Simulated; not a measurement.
## Two states of YbBi₂ClO₄

```
CELL_PARAMETERS angstrom
3.94955 0.01008 0.04564
0.01008 3.78936 -0.10164
0.10560 -0.23519 8.72969
ATOMIC_POSITIONS crystal
Cl 0.99949 0.99708 0.50340
Bi 0.51588 0.50582 0.71490
Bi 0.50178 0.51555 0.26605
O 0.50898 0.01829 0.86023
O 0.99834 0.50330 0.84898
O 0.48889 0.00298 0.14602
O 0.99211 0.48776 0.15318
Yb 0.99177 0.99740 0.99407
```

The numbers come from plane-wave PAW DFT: PBE, 420 eV, 5×5×2 (shifted by 0.5, 0, 0.5 steps) k points, fermi-dirac occupations (width 0.1 eV). Nothing was relaxed.

State A: no moments (no spin polarisation). State B: Yb8 up (collinear spin).

Which state is lower, and how do they differ?

State B is lower by 22.0 meV an atom at zero smearing; in free energy at this smearing B lies -14.4 meV an atom from A.

```
state  free energy (meV/atom)  largest moment in a small sphere (μB)  net moment (μB/cell)           gap on mesh (eV)  pressure (GPa)  largest force (eV/Å)
    A                    14.4                                   0.00                  0.00                      metal             5.7                  1.69
    B                     0.0                                   0.81                  0.99  0.02 (under the smearing)             5.5                  1.70
```

Origin: a strained cell with displaced atoms, so it need not be a known compound. Caveats: semilocal functionals often miss the gap of such magnets; the k mesh is coarse if the cell is a metal; atoms or cell far from equilibrium; f shells without a U or exact exchange are poorly placed; odd electron count without spin polarisation, so a magnetic state may lie lower.

Run times: of two timed runs behind this (inputs of 8 atoms), the shorter took 1.7 min of wall time and the longer 2.1 min, on one thread (processor not recorded). The program was a development build.
